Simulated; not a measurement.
All numbers below come from DFT PBE, scalar-relativistic, plane waves, PAW. All cells share a 420 eV cutoff and Γ-centred k meshes spaced at most about 0.3 Å⁻¹ (about 0.25 or finer for metals, 2π included). No spin polarisation in the final relaxations.

These are static total energies at zero pressure.

Two forms of Mg₂ZnTe₃ were relaxed alike.

A.

```xyz
12
Lattice="4.2022 0.0000 0.0000 -2.1011 3.6392 0.0000 0.0000 0.0000 20.3207" Properties=species:S:1:pos:R:3 pbc="T T T"
Mg    0.0000    0.0000    0.0000
Mg    0.0000    0.0000   16.8621
Mg    0.0000    0.0000    3.4586
Mg    0.0000    0.0000   10.1603
Zn    0.0000    0.0000    6.8092
Zn    0.0000    0.0000   13.5115
Te    0.0000    2.4261   18.5923
Te    0.0000    2.4261    5.1978
Te    0.0000    2.4261   11.8986
Te    2.1011    1.2131    1.7283
Te    2.1011    1.2131    8.4221
Te    2.1011    1.2131   15.1229
```

B.

```xyz
6
Lattice="-2.0873 2.0873 8.9155 2.0873 -2.0873 8.9155 2.0873 2.0873 -8.9155" Properties=species:S:1:pos:R:3 pbc="T T T"
Mg    0.0000    0.0000   14.8604
Mg    0.0000    0.0000    2.9707
Zn    0.0000    0.0000    8.9155
Te    0.0000    0.0000    0.0000
Te    0.0000    0.0000   11.8487
Te    0.0000    0.0000    5.9824
```

**Question.** Which form is favoured at zero pressure, and by what margin per atom?

**Answer.** A is lower, by 14 meV/atom. A has Mg and Zn ordered on nickel arsenide sites, space group P-3m1 (No. 164), 25.9 Å³/atom and no gap on its mesh; B has Mg and Zn ordered on rock salt sites, space group I4/mmm (No. 139), 25.9 Å³/atom and no gap. In A, Mg on a site of symmetry -3m is surrounded by 6 Te at 2.98 Å and 2 Mg at 3.46 Å; Zn has 6 Te at 2.91 Å and 2 Mg at 3.35 Å; Te on its first site is surrounded by 6 Mg at 2.98 Å; 4 more sites not described. In B, Mg has 6 Te at 2.95–3.01 Å; around Zn lie 6 Te at 2.93–2.95 Å; Te on a site of symmetry 4/mmm has 4 Zn at 2.95 Å and 2 Mg at 2.97 Å; 1 more site not described. Both come from invented guesses.

For metals, differences of a few meV/atom aren't resolved. Spin–orbit coupling, which can matter for Te, is left out. Cells relaxed within their symmetry can be saddle points.

Cost: of two of the runs behind this (PBE cell relaxation; inputs of 6 to 12 atoms), the shorter took 9.4 min of wall time and the longer 15 min, on one thread of Intel Xeon at 2.5 GHz (Skylake/Cascade Lake). Launch command: `dft run input.yaml --threads 1 --pin off --max-ram 2560MiB --backend cpu --events-out ev --progress --plain --runs-dir out`. The hosts were shared, and the program was a development build.
